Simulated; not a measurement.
## Structure optimisation: arsenic, diamond

All numbers below come from an electronic-structure code, DFT, PBE, plane waves (420 eV) with PAW, scalar-relativistic.

k-point mesh 9×9×9, Fermi-Dirac smearing 0.1 eV, no spin polarisation. Cell and atoms relax.

Starting structure:

```xyz
2
Lattice="0.0000 2.9125 2.9125 2.9125 0.0000 2.9125 2.9125 2.9125 0.0000" Properties=species:S:1:pos:R:3 pbc="T T T"
As    0.7281    0.7281    0.7281
As    5.0969    5.0969    5.0969
```

Task: What cell does the relaxation end in?

Result: Fd-3m with a = 6.116 Å; 28.60 Å³ per atom against 24.71 at the start (15.8 %).

Task: How much energy does the relaxation gain?

Result: 95.4 meV per atom.

Path of the relaxation (the plane waves are chosen anew near the end, which can shift the energy a little):

| step | E − E(final) (meV/atom) | V (Å³/atom) | P (GPa) | max force (eV/Å) |
| --- | --- | --- | --- | --- |
| 0 | 95.41 | 24.706 | 8.74 | 0.000 |
| 1 | 1.23 | 28.273 | 0.54 | 0.000 |
| 2 | 0.73 | 28.546 | 0.09 | 0.000 |
| 3 | 0.72 | 28.598 | 0.00 | 0.000 |
| 4 | 0.00 | 28.598 | 0.03 | 0.000 |

The PBE relaxation behind this (2 atoms in its input) needed 13 s on one thread of Intel Xeon Platinum 8259CL (Skylake/Cascade Lake). Launch command: `dft run input.yaml --threads 1 --pin off --max-ram 3584MiB --backend cpu --events-out ev --progress --plain --runs-dir out`. The host was shared, and the program was a development build.
